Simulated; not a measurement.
ScAg: rattling a relaxed structure

It comes from a database structure that was distorted and then relaxed.

The calculation used an electronic-structure code, DFT PBE, scalar-relativistic, plane waves, PAW. Cutoff 420 eV; k points 16×16×16 on the computed 2-atom cell (Γ-centred); Gaussian smearing, width 0.10 eV; no spin polarisation.

The cell below (2 atoms, space group Pm-3m (No. 221)) is relaxed within its symmetry.

```xyz
2
Lattice="3.4376 0.0000 0.0000 0.0000 3.4376 0.0000 0.0000 0.0000 3.4376" Properties=species:S:1:pos:R:3 pbc="T T T"
Sc    1.7188    1.7188    1.7188
Ag    0.0000    0.0000    0.0000
```

For the test a repeat of it with 4 atoms (edges 3.44, 3.44, 6.88 Å) was strained at random (σ = 1.5 % a component), the atoms were moved at random (σ = 0.15 Å), and all was relaxed again on a coarse 6×6×4 mesh (in the run’s order of axes) with 0.20 eV smearing, with no symmetry imposed.

**Question.** What happens?

**Answer.** It returns, within 1 meV/atom of the unmoved cell on that mesh and with the same symmetry when read at 0.1 Å (P4/mmm at 0.01 Å, so small strains and shifts remain). No instability shows in this cell; modes of other wave vectors, which need another repeat, aren't tested.

Wall-clock times, where recorded: PBE single point (4 atoms), 5.1 s; PBE cell relaxation (2 runs, 2 to 4 atoms), 44 s to 2.8 min each. They ran on one thread of Intel Xeon at 2.5 GHz (Skylake/Cascade Lake). The times give a sense of scale, and aren't a controlled comparison. The hosts were shared, so the times are rough. The program was a development build.
